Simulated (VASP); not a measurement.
Write the native input for VASP 6.6.1 that does the following.

```
Task                   : single point
Functional             : PBEsol
Potentials or basis    : VASP PAW PBE potentials, release 64 (In_d, Ti_sv)
Cutoff                 : 520 eV
k mesh                 : 6 × 6 × 6
Occupations            : methfessel-paxton, width 0.1 eV
Spin                   : no spin polarisation
Dipole correction      : no
Further INCAR settings : ALGO = Normal; EDIFF = 1e-06; NBANDS = 32
```

The structure of Ti3In lies in POSCAR:

```
Ti3In
1.0
    0.0000000000      3.2750600270      3.2750600270
    3.2750600270      0.0000000000      3.2750600270
    3.2750600270      3.2750600270      0.0000000000
In Ti
1 3
Direct
    0.0000000000      0.0000000000      0.0000000000
    0.5000000000      0.5000000000      0.5000000000
    0.2500000000      0.2500000000      0.2500000000
    0.7500000000      0.7500000000      0.7500000000
```

The cell was built by a generator and needn't be a form met in nature.

These files were run (other wordings do the same):

INCAR

```
PREC = Accurate ; ENCUT = 520
EDIFF = 1E-6 ; ISMEAR = 1
SIGMA = 0.1 ; LREAL = F
LASPH = T ; NELM = 100
ALGO = Normal ; ISIF = 2
LWAVE = F ; LCHARG = F
GGA = PS ; NBANDS = 32
```

KPOINTS

```
regular mesh
0
Gamma
  6 6 6
```

Potentials or basis: VASP PAW PBE potentials, release 64 (In_d, Ti_sv).

Command:

```console
$ cat potpaw_PBE.64/In_d/POTCAR potpaw_PBE.64/Ti_sv/POTCAR > POTCAR
$ mpirun -np 1 vasp_std > vasp.out
```

It gave:

The pressure is -1.2 GPa and the band gap on the k mesh is none (metal or under the smearing width).

Caveat: the PAW data sets were made with another functional, which shifts forces and pressure a little.

It took 19 s on 1 thread of Intel(R) Xeon(R) 6975P-C (Granite Rapids), on a shared host, peak memory 0.21 GiB.
